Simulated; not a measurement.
# Calculated quadrupolar parameters for ThSiO4

The cell is an entry of the Crystallography Open Database (COD) whose atoms were relaxed with PBE, the cell held.

Space group I4_1/amd:1 (No. 141); a = 7.1420, c = 6.3270 Å.

| site | Wyckoff | site symmetry | x | y | z |
| --- | --- | --- | --- | --- | --- |
| Th | 4a | -4m2 | 0.0000 | 0.0000 | 0.0000 |
| Si | 4b | -4m2 | 0.0000 | 0.0000 | 0.5000 |
| O | 16h | .m. | 0.0000 | 0.1775 | 0.3342 |

One atom of each set is listed; the run and its k-mesh use a cell of 12 atoms with edges of 5.96, 5.96, 5.96 Å.

Method: Kohn–Sham DFT, r2SCAN, plane waves and PAW, scalar-relativistic, 500 eV cutoff, Γ-centred 5×5×5 k-points, Fermi–Dirac smearing 0.02 eV.

V_zz is the principal component of the electric field gradient with the largest magnitude, η = (V_xx − V_yy)/V_zz and C_Q = eQV_zz/h. ν_Q = 3|C_Q|/[2I(2I − 1)].

O-17: I = 5/2, Q = -25.58 mb. Quadrupole moments are those of Pyykkö's year-2017 table.

```json
{"site": "O", "atoms": "8", "first shell": "1 Si at 1.65 Å; also 2 Th at 2.36–2.47 Å", "C_Q (MHz)": "-3.12", "η": "0.15", "ν_Q (MHz)": "0.468"}
```

At O V_zz points along its bond to Si (within 6°).

Th, Si have no stable isotope with a ground-state quadrupole moment in the table, so these sites are left out.

The largest force is 0.4 eV/Å, so the atoms aren't at the calculated equilibrium and relaxing them would move these values. The database entry as given showed forces above 3 eV/Å or a pressure above 30 GPa, though relaxing it moves no atom far.

Hardware: 1 thread of AMD EPYC 7R43 64-Core Processor (Zen 3) (x86_64; 90 cores open to the job, memory cap 3.0 GiB, no GPU), a shared host with a load of 0.9 a core. Wall time 38 s, CPU time 37 s, peak memory 1 GiB.
